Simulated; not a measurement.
BeTeSe₃ on the sites of NaNbO3 (No. 161): a single-point calculation (r2SCAN+rVV10). The geometry is the r2SCAN+rVV10 minimum.

input.yaml:
```yaml
crystal:
  lattice:
    - [3.2387477732, 1.8698919008, 7.6520661269]
    - [-3.2387477732, 1.8698919008, 7.6520661269]
    - [0.0, -3.7397837953, 7.6520661285]
  atoms:
    - { symbol: Be, position: [0.7281724679, 0.7281724679, 0.7281724679] }
    - { symbol: Be, position: [0.2281724679, 0.2281724679, 0.2281724679] }
    - { symbol: Te, position: [1.0240083346, 1.0240083346, 1.0240083346] }
    - { symbol: Te, position: [0.5240083346, 0.5240083346, 0.5240083346] }
    - { symbol: Se, position: [0.7211488494, 0.4230566497, 0.0751146984] }
    - { symbol: Se, position: [0.0751146984, 0.7211488494, 0.4230566497] }
    - { symbol: Se, position: [0.4230566497, 0.0751146984, 0.7211488494] }
    - { symbol: Se, position: [0.9230566497, 0.2211488494, 0.5751146984] }
    - { symbol: Se, position: [0.2211488494, 0.5751146984, 0.9230566497] }
    - { symbol: Se, position: [0.5751146984, 0.9230566497, 0.2211488494] }
kpoints:
  mp_grid: { grid: [6, 6, 6] }
  band_path:
    path:
      - [0.0, 0.0, 0.0]
      - [-0.5, -0.5, -0.5]
      - [-0.5, -0.2064759457, -0.7935240543]
      - [-0.2064759457, 0.2064759457, -0.5]
      - [0.0, 0.0, -0.5]
      - [0.0, 0.3532379728, -0.3532379728]
      - [-0.3532379728, 0.0, -0.6467620272]
      - [-0.5, 0.0, -0.5]
    npoints: 1
hamiltonian:
  xc: r2scan
  dispersion: rvv10
scf:
  occupations: { method: fermi_dirac, width: 0.03 }
  n_extra_bands: 6
output:
  forces: true
  stress: true
  eigenvalues: true
  write_density: true
  write_potential: true
  elf: true
  volumetric_format: npy
```

Command: `dft run input.yaml --threads 4 --pin off --max-ram 4608MiB --backend cpu --events-out ev --progress --plain --runs-dir out`.

Problem. It ran on 4 threads of Arm Neoverse V2 (shared host), load about 0.7 per core. About how long did it take, and what peak of host memory did it reach?

Solution. About 60 s, with a peak of 2.3 GiB.

Problem. What does the program print?

Solution. The log, with set-up remarks and timings taken out:
```
Functional definition: r2SCAN+rVV10
Crystal: 10 atoms, lattice volume = 278.050 Å³
Basis set: ecut = 500 eV, 7119 PW (Γ)
Bands: 72, of which v1, the nominal top of the filled ones, is band 66 counted from 1 (65 counted from 0)
Symmetry: 6 space group operations
Space group: R3c (ITA 161)
k-points: 32 of 216 (time reversal used)
rVV10 density: all electrons in the spheres
SCF converged after 7 iterations
Free energy (F): -47034.837376 eV
Fermi energy:    5.930510 eV
--- Forces (eV/Å), atoms counted from 1 ---
  atom   1  Be      0.00000      0.00000    -0.00079
  atom   2  Be      0.00000      0.00000    -0.00079
  atom   3  Te      0.00000      0.00000    -0.00137
  atom   4  Te      0.00000      0.00000    -0.00137
  atom   5  Se    -0.00153    -0.00096      0.00072
  atom   6  Se      0.00159    -0.00084      0.00072
  atom   7  Se    -0.00007      0.00180      0.00072
  atom   8  Se      0.00153    -0.00096      0.00072
  atom   9  Se    -0.00159    -0.00084      0.00072
  atom  10  Se      0.00007      0.00180      0.00072
--- Stress (GPa, compression-positive) ---
       -0.004964       0.000000       0.000000
        0.000000      -0.004964       0.000000
        0.000000       0.000000      -0.002716
  P = ⅓ Tr σ = -0.0042 GPa (-0.042 kbar)
```
The trailing digits, and the zero of the energies, depend on the potentials and thresholds.

The file bands.tsv (bands near the Fermi energy, numbered from 0, rounded):
```tsv
# k_distance	band_61	band_62	band_63	band_64	band_65	band_66	band_67	band_68	band_69
# fermi_ev = 5.930510
# [0, 0, 0] at k_distance = 0.000000
# [-0.5, -0.5, -0.5] at k_distance = 0.410555
# [-0.5, -0.2064759457, -0.7935240543] at k_distance = 0.979993
# [-0.2064759457, 0.2064759457, -0.5] at k_distance = 1.284635
# [0, 0, -0.5] at k_distance = 1.685199
# [0, 0.3532379728, -0.3532379728] at k_distance = 2.055672
# [-0.3532379728, 0, -0.6467620272] at k_distance = 2.337429
# [-0.5, 0, -0.5] at k_distance = 2.622148
# levels_relative_to = fermi_ev
0.000	-1.238	-0.987	-0.987	-0.729	-0.729	0.973	0.973	1.240	2.105
0.411	-2.087	-0.902	-0.902	-0.902	-0.902	1.881	1.881	1.881	1.881
0.980	-1.822	-1.408	-1.408	-1.151	-1.151	0.992	0.992	1.731	1.731
1.285	-1.822	-1.408	-1.408	-1.151	-1.151	0.992	0.992	1.731	1.731
1.685	-2.013	-1.701	-1.701	-1.144	-1.144	1.412	1.412	1.738	1.738
2.056	-1.668	-1.511	-1.379	-1.260	-1.054	0.883	1.060	1.650	1.796
2.337	-1.668	-1.511	-1.379	-1.260	-1.054	0.883	1.060	1.650	1.796
2.622	-1.762	-1.668	-1.579	-1.077	-0.918	0.708	1.438	1.536	2.277
```
In order the rows are Γ, T, H₂, H₀, L, S₀, S₂, F.

Planar averages along the third cell vector, from rho_z.tsv and v_z.tsv (valence density with its augmentation; electrostatic potential energy of an electron, of which only differences have a meaning):
```
z (Å)  ρ (e/Å³)  v_es (eV)
 0.00     0.579       6.16
 0.35     0.684       6.01
 0.71     0.669       5.34
 1.06     0.462       4.64
 1.42     0.398       4.45
 1.77     0.489       4.97
 2.25     0.366       5.72
 2.60     0.240       5.91
 2.96     0.265       6.07
 3.31     0.433       6.09
 3.67     0.574       5.97
 4.02     0.563       6.05
 4.38     0.608       6.17
 4.73     0.707       5.82
 5.09     0.607       5.09
 5.44     0.412       4.49
 5.80     0.427       4.56
 6.15     0.494       5.22
 6.62     0.311       5.79
 6.98     0.230       5.97
 7.33     0.309       6.09
 7.69     0.497       6.07
 8.04     0.579       5.96
 8.40     0.564       6.11
```

r2SCAN+rVV10 gives an indirect gap of 1.44 eV, from Γ to F; the least direct gap is 1.63 eV at F. The mean stress is close to zero (0.00 GPa).

All values are calculated for a non-magnetic cell, which may be hypothetical.

Spin-orbit coupling is left out, which matters wherever the heavy atoms make up the band edges.
